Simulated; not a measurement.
**RbGaH₄, relaxation**

Run with:

```bash
dft run input.yaml --threads 1 --pin off --max-ram 2560MiB --backend cpu --events-out ev --progress --plain --runs-dir out
```

Input:

```yaml
crystal:
  lattice:
    - [2.804771, 2.682713, 0.0]
    - [2.804771, -2.682713, 0.0]
    - [0.0, 0.0, -4.085804]
  atoms:
    - { symbol: Rb, position: [0.0, 0.0, 0.0] }
    - { symbol: Ga, position: [0.5, 0.5, 0.5] }
    - { symbol: H, position: [0.501, 0.259, 0.673] }
    - { symbol: H, position: [0.499, 0.741, 0.673] }
    - { symbol: H, position: [0.259, 0.501, 0.327] }
    - { symbol: H, position: [0.741, 0.499, 0.327] }
  symmetry: { tolerance: 0.0003 }
kpoints:
  mp_grid: { grid: [5, 5, 5], shift: [0, 0, 0] }
magnetization:
  spin_polarized: false
scf:
  occupations: { method: fermi_dirac, width: 0.112 }
  mixing: { preconditioner: kerker_dos }
  lower_state_search: "off"
  n_extra_bands: 16
hamiltonian:
  pseudopotentials: { kind: paw }
  xc: pbe
basis:
  ecutwfc: 420
output:
  forces: true
  stress: true
  eigenvalues: true
relax:
  max_steps: 40
  cell: {}
```

Origin of the cell: a known structure type with other elements, at an estimated volume, so it need not be a known compound.

Output (shortened):

```
scf.n_extra_bands = 16 over 13 filled bands (N_el = 26.0): the run solves 29 bands
Pseudopotentials: kind: paw
Pseudopotential: Rb, paw, valence charge 9, recommended cutoff 420 eV (normal), Rb.paw
Pseudopotential: Ga, paw, valence charge 13, recommended cutoff 420 eV (normal), Ga.paw
Pseudopotential: H, paw, valence charge 1, recommended cutoff 420 eV (normal), H.paw
Functional definition: PBE
  exchange = pbe_x(kappa = kappa, mu = beta*pi^2/3)
  correlation = pbe_c(beta = beta)
Crystal: 6 atoms, lattice volume = 61.486 Å³
Basis set: ecut = 420 eV, 1217 PW (Γ), exchange–correlation on 54×54×60 points (8 copies of the dense FFT grid, shifted against one another)
Bands: 29, of which v1, the nominal top of the filled ones, is band 13 counted from 1 (12 counted from 0)
Symmetry: 4 space group operations
[… 8 lines left out …]
Initial density: superposition of atomic densities (neutral atoms: chi_scale 0, normalization atom), corrected by the library's trained network
Functional: x = pbe(κ = 0.804, μ = 0.219515), c = pbe(β = 0.066725)
SCF iter   1: F=—  HF=-7105.275439 eV  Δρ=8.42e-3  dr2=6.72e-2  defer=111
SCF iter   2: F=—  HF=-7105.259238 eV  Δρ=3.39e-3  dr2=5.85e-3  defer=247
SCF iter   3: F=—  HF=-7105.258510 eV  Δρ=1.55e-3  dr2=1.51e-3  defer=247
SCF iter   4: F=—  HF=-7105.258269 eV  Δρ=3.76e-4  dr2=4.98e-5  defer=247
SCF iter   5: F=—  HF=-7105.258380 eV  Δρ=8.30e-5  dr2=3.10e-6  defer=247
SCF iter   6: F=-7105.258384 eV  HF=-7105.258384 eV  Δρ=1.53e-5  dr2=9.31e-8
relax step   1: F+E_penalty+E_count = -7105.258384 eV  Δ(F+E_penalty+E_count) = +0.000e0 eV  max|allowed force component| = 7.886e0 eV/Å  Δτ_max = 0.0000 Å  P = +67.650 GPa  Ω = 61.486 Å³  (6 […]
relax step   2: F+E_penalty+E_count = -7111.455541 eV  Δ(F+E_penalty+E_count) = -6.197e0 eV  max|allowed force component| = 3.005e0 eV/Å  Δτ_max = 0.1072 Å  P = +30.898 GPa  Ω = 69.578 Å³  en […]
relax step   3: F+E_penalty+E_count = -7113.416508 eV  Δ(F+E_penalty+E_count) = -1.961e0 eV  max|allowed force component| = 1.297e0 eV/Å  Δτ_max = 0.0501 Å  P = +15.116 GPa  Ω = 78.189 Å³  en […]
relax step   4: F+E_penalty+E_count = -7114.178911 eV  Δ(F+E_penalty+E_count) = -7.624e-1 eV  max|allowed force component| = 4.374e-1 eV/Å  Δτ_max = 0.0324 Å  P = +6.328 GPa  Ω = 86.585 Å³  e […]
relax step   5: F+E_penalty+E_count = -7114.387226 eV  Δ(F+E_penalty+E_count) = -2.083e-1 eV  max|allowed force component| = 1.421e-1 eV/Å  Δτ_max = 0.0221 Å  P = +1.523 GPa  Ω = 95.051 Å³  e […]
[… 7 lines left out …]
relax step  13: F+E_penalty+E_count = -7114.659013 eV  Δ(F+E_penalty+E_count) = +2.055e-4 eV  max|allowed force component| = 1.562e-3 eV/Å  Δτ_max = 0.0025 Å  P = +0.018 GPa  Ω = 112.487 Å³ […]
relax step  14: F+E_penalty+E_count = -7114.658757 eV  Δ(F+E_penalty+E_count) = +2.561e-4 eV  max|allowed force component| = 4.668e-4 eV/Å  Δτ_max = 0.0018 Å  P = -0.003 GPa  Ω = 112.815 Å³ […]
relax step  15: F+E_penalty+E_count = -7114.658749 eV  Δ(F+E_penalty+E_count) = +8.166e-6 eV  max|allowed force component| = 3.191e-4 eV/Å  Δτ_max = 0.0007 Å  P = -0.004 GPa  Ω = 112.830 Å³ […]
relax step  16: F+E_penalty+E_count = -7114.658793 eV  Δ(F+E_penalty+E_count) = -4.371e-5 eV  max|allowed force component| = 3.003e-4 eV/Å  Δτ_max = 0.0024 Å  P = -0.006 GPa  Ω = 112.808 Å³ […]
relax step  17: F+E_penalty+E_count = -7114.669975 eV  Δ(F+E_penalty+E_count) = -1.118e-2 eV  max|allowed force component| = 1.386e-3 eV/Å  Δτ_max = 0.0000 Å  P = -0.018 GPa  Ω = 112.808 Å³  stress off target by 4.17e-2 GPa […]
SCF 17 converged in 7 iterations: F = -7114.669975 eV  dr2 = 5.23e-11
basis re-selected at this cell: Δ(F+E_penalty+E_count) = -1.118e-2 eV, ΔP = -0.012 GPa vs the last step (what re-selecting the basis moved, of the pressure what is left beyond the Pulay corre […]
SCF converged after 7 iterations
Free energy (F): -7114.669975 eV
Harris-Foulkes:  -7114.669975 eV  (|F-HF|=4.04e-10)
Internal energy: -7114.669975 eV  (E = F + TS)
E sigma→0 (E₀):  -7114.669975 eV
Fermi energy:    2.464546 eV
--- Per-component energies (eV) ---
  E_band       = -237.457821
  E_kinetic    = 361.246813
  E_local      = -3242.916849  (includes V_loc(G=0)·N_el)
  E_nonlocal   = 602.331158
  E_hartree    = 1365.628750
  E_xc         = -235.469241
  E_vxc        = -240.990645  (∫ρ·V_xc dr)
  E_paw        = -4607.523239  (= ΣΔE_a)
  E_vpaw       = -448.381227  (= ΣTr[D̂ρ^β])
  E_aug_tail   = -0.004852  (compensation charges beyond the density's cutoff)
  E_ewald      = -1357.962514
  E_smearing   = -0.000000  (= −TS)
  Σ components = -7114.669975   (vs F -7114.669975, Δ=0.00e0)
--- Forces (eV/Å), atoms counted from 1 ---
  atom   1  Rb     0.000000     0.000000     0.000000
  atom   2  Ga    -0.000000     0.000000    -0.000000
  atom   3  H      0.001285    -0.000927     0.001386
  atom   4  H     -0.001285     0.000927     0.001386
  atom   5  H      0.001285     0.000927    -0.001386
  atom   6  H     -0.001285    -0.000927    -0.001386
  max |Σ_I F_I| component: 2.75e-17 eV/Å
--- Stress (GPa, compression-positive) ---
       -0.019485      -0.000000       0.000000
       -0.000000       0.006357      -0.000000
        0.000000      -0.000000      -0.041672
  P = ⅓ Tr σ = -0.0183 GPa (-0.183 kbar)
--- Relaxed structure (15 steps of the walk, 15 accepted, 2 SCFs on fresh bases) ---
  F+E_penalty+E_count = -7114.669975 eV   max|allowed force component| = 1.386e-3 eV/Å   (the final SCF, on the basis selected at the relaxed cell)
  cell:  # Å, volume = 112.8076 Å³
    - [3.525235, 3.466406, 0.0]
    - [3.525235, -3.466406, 0.0]
    - [0.0, 0.0, -4.615734]
  atoms:
    - { symbol: Rb, position: [-2.058e-19, 2.252e-19, 4.223e-19] }
    - { symbol: Ga, position: [0.500000, 0.500000, 0.5] }
    - { symbol: H, position: [0.501993, 0.237188, 0.701602] }
    - { symbol: H, position: [0.498007, 0.762812, 0.701602] }
    - { symbol: H, position: [0.237188, 0.501993, 0.298398] }
    - { symbol: H, position: [0.762812, 0.498007, 0.298398] }
```

Caveats: no dispersion correction, so spacings can come out too large where layers or molecules are weakly bound; the given cell is far from equilibrium, with atoms too close or a volume far off; the relaxation held the start's symmetry, so the end may be a saddle point.

Time: 69 s of wall time on 1 CPU thread(s) of a shared host, from the program's own first density.
